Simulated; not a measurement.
# Li started in the widest void in zincblende BeSe, 65 atoms, charge +1

All numbers come from an electronic-structure code (PAW, plane waves, no spin–orbit coupling) at the single k point (¼, ¼, ¼) without its symmetry partners. The atoms were relaxed with PBEsol in a fixed cell; other functionals are single points on those atoms unless said otherwise. The valence top and gap of the host come from its small cell on a dense mesh, with the band extrema sought between the mesh points, lined up by the mean potential, PBEsol gap 2.47 eV, HSE06 gap 3.44 eV. The charge correction uses an assumed dielectric constant of 7.

Cell: a = 10.258 Å, b = 10.258 Å, c = 10.258 Å, α = 90.00°, β = 90.00°, γ = 90.00°.

Nearest atoms after relaxation, from the placed atom (for vacancies from the middle of the vacant sites): Be at 2.34 Å, Be at 2.34 Å, Be at 2.35 Å, Be at 2.35 Å, Se at 2.57 Å, Se at 2.57 Å, Se at 2.57 Å, Se at 2.57 Å.

Chemical potentials μ are those of reference phases of the elements at zero temperature by the same functional (the usual solids, diamond for C, grey Sn, and the molecules H2, N2, O2, F2, Cl2, Br2 and S8).

| functional | E(defect) − E(host) − Σ nμ + q·E_VBM (eV) | monopole (eV) | alignment (eV) | formation energy at E_F = VBM (eV) | moment (μB) | wall time, shared host |
| --- | --- | --- | --- | --- | --- | --- |
| PBEsol | -1.50 | 0.28 | 0.01 | -1.21 | 0 (no spin) | 86 s on 8 threads of Neoverse-N1 (relaxation) |

(1) Estimate the formation energy and moment that HSE06 gives on these atoms.

(2) How does the monopole term follow by hand for this cubic cell?

HSE06 one-electron levels near the gap (the ten most localised at most), from the host's valence top, not corrected for the charge's images:

| level (eV) | spin | filling | atoms sharing it | element of the atom with most weight |
| --- | --- | --- | --- | --- |
| -0.21 | both | 2.00 | 50.8 | spread |
| -0.20 | both | 2.00 | 50.8 | spread |

All elements are taken at their own reference at once; growth conditions shift these energies, within the limits that competing phases set.

One k point and a cell of this size can leave errors of several tenths of an eV in such numbers.

Results:

(1) -1.66 eV at E_F = VBM (-1.96 eV before the monopole term 0.28 eV and the alignment 0.02 eV), moment 0 (no spin).

(2) q²·α·e²/(4πε₀)/(2εL) with the Madelung constant α = 2.837 and e²/4πε₀ = 14.40 eV·Å: 1 × 2.837 × 14.40 / (2 × 7 × 10.258) = 0.28 eV.
